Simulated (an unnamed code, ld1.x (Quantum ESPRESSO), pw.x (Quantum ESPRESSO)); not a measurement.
**Equation-of-state test of one TM potential (germanium (Ge))**

* Element: Ge
* Generator: ld1.x (Quantum ESPRESSO) 7.5
* Type: norm-conserving Troullier–Martins (Kleinman–Bylander form)
* Functional: PBE
* Relativity: scalar-relativistic
* Frozen core: [Ar] 3d10
* Valence charge: 4
* Reference configuration: 4s2 4p2
* Partial waves: 4s (bound): rc 1.50 bohr; 4p (bound): rc 1.45 bohr
* Local potential: all-electron potential smoothed inside 1.50 bohr (lloc = -1)
* Core correction: none

Crystal test: fcc Ge in pw.x 7.5, no spin, 13³ k-points, Fermi–Dirac smearing 0.01 Ry, cutoffs 85/340 Ry. The reference is all-electron LAPW (unnamed code) with the same functional, mesh and smearing; V0 and B0 come from Birch–Murnaghan fits to the pressures at five volumes. Errors are pseudo minus all-electron; Δ is the rms difference of the E(V) curves that follow from these fits, minima aligned, over ±6 % about the mean V0. Mesh and smearing are coarse, so the numbers serve the comparison and aren't converged zero-temperature values; the lattice is a test structure that the element need not adopt.

| V (Å³/atom) | P all-electron (GPa) | P pseudo (GPa) |
| --- | --- | --- |
| 18.596 | 3.50 | -13.46 |
| 19.086 | 1.64 | -13.84 |
| 19.575 | 0.01 | -14.14 |
| 20.064 | -1.41 | -14.36 |
| 20.554 | -2.66 | -14.51 |

All-electron: a0 = 4.278 Å (V0 = 19.58 Å³/atom), B0 = 60.8 GPa.

Pseudopotential: mean pressure error (GPa): -14.27. The pressure does not cross zero within the volumes sampled, so no fit is given. This is a poor potential for the solid.

Problem. At the middle volume, how do free energy and pressure move when the wave cutoff is lowered (ecutrho kept at four times it)?

Solution.

| cutoff (Ry) | shift of F (meV/atom) | shift of P (GPa) |
| --- | --- | --- |
| 38 | +242.2 | -4.76 |
| 51 | +37.8 | -1.44 |
| 68 | +6.7 | +0.03 |

The run at the middle volume (84 k-points, 6 iterations) took about 26 s on one core of a shared host (Neoverse-N1, 32 threads, 62 GiB, load 24).
